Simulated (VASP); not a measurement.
# Settings for Sr: self-consistent run

Sr, Im-3m (no. 229), 1 atom in the cell. PBEsol, spin-orbit coupling; PAW potentials Sr_sv (PBE set). VASP 6.6.1.

Wanted: energy within 0.2 meV/atom; Fermi level within 0.005 eV.

What the run is for: comparing ways to start.

POSCAR:
```
Sr
1.0
   -2.4350000000      2.4350000000      2.4350000000
    2.4350000000     -2.4350000000      2.4350000000
    2.4350000000      2.4350000000     -2.4350000000
Sr
1
Direct
    0.0000000000      0.0000000000      0.0000000000
```

## How the run starts

| How the run starts | Energy less reference (meV/atom) | Fermi level (eV) | Time (s) |
|---|---|---|---|
| from scratch: 12 SCF iterations | 0.00 | 1.3894 | 82 |
| density without spin-orbit coupling (CHGCAR): 11 + 9 SCF iterations (time of both runs) | 0.00 | 1.3894 | 78 |

## Question

For each series: keep the first row unless others stay within the tolerance and take at least 30 % less time, and then take the fastest.

## Answer

- How the run starts: from scratch: 12 SCF iterations

The chosen settings are those of the reference run.

## The input

INCAR:
```
SYSTEM = Sr
GGA = PS
LSORBIT = .TRUE.
MAGMOM = 0 0 0
LORBIT = 11
ISMEAR = 1
SIGMA = 0.1
LWAVE = .FALSE.
LCHARG = .FALSE.
ISIF = 2
PREC = Accurate
LASPH = .TRUE.
LREAL = .FALSE.
ALGO = Normal
EDIFF = 1E-6
NELM = 200
GGA_COMPAT = .FALSE.
ENCUT = 450
```

KPOINTS:
```
k-points
0
Gamma
  10 10 10
```

Commands:
```
cat potpaw_PBE.64/Sr_sv/POTCAR > POTCAR
mpirun -np 1 vasp_ncl > vasp.out
```

The chosen input took VASP 6.6.1 82 s on 1 core (Intel Xeon Platinum 8488C (Sapphire Rapids)), a shared host.

## An input that fails: restart asked without its files

VASP's message: ERROR: charge density could not be read from file CHGCAR for ICHARG>10.

Changes against the starting input:
```
- NELM = 200
+ NELM = 60
+ ICHARG = 11
```
